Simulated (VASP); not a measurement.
A run of VASP 6.6.1:

The input INCAR:

```
SYSTEM = TiS2
PREC = Accurate
ENCUT = 520
EDIFF = 1E-6
ISMEAR = 0
SIGMA = 0.02
LREAL = .FALSE.
LASPH = .TRUE.
NELM = 100
ALGO = Fast
ISIF = 2
LWAVE = .FALSE.
LCHARG = .TRUE.
LDIPOL = .TRUE.
IDIPOL = 3
DIPOL = 0.5 0.5 0.500
GGA = PE
IVDW = 12
LELF = .TRUE.
LVHAR = .TRUE.
LVACPOTAV = .TRUE.
NBANDS = 19
```

KPOINTS

```
regular mesh
0
G
  9 9 1
  0 0 0
```

The input POSCAR:

```
TiS2
1.0
    3.2180000000      0.0000000000      0.0000000000
   -1.6090000000      2.7868697494      0.0000000000
    0.0000000000      0.0000000000     32.0000000000
Ti S
1 2
Direct
    0.0000000000      0.0000000000      0.5000000000
    0.3333333333      0.6666666667      0.5472187500
    0.3333333333      0.6666666667      0.4527812500
```

Potentials or basis: VASP PAW PBE potentials, release 64 (Ti_sv, S).

Run with:

```bash
$ cat potpaw_PBE.64/Ti_sv/POTCAR potpaw_PBE.64/S/POTCAR > POTCAR
$ mpirun -np 1 vasp_std > vasp.out
```

Hardware: 1 thread of Intel(R) Xeon(R) 6975P-C (Granite Rapids), on a shared host.

**Question.** Estimate the wall time of this run.

**Answer.** Run time: 72 s on 1 thread of Intel(R) Xeon(R) 6975P-C (Granite Rapids), with other jobs on the host, peak memory 0.36 GiB. Counts: scf iterations 26, k points 12.
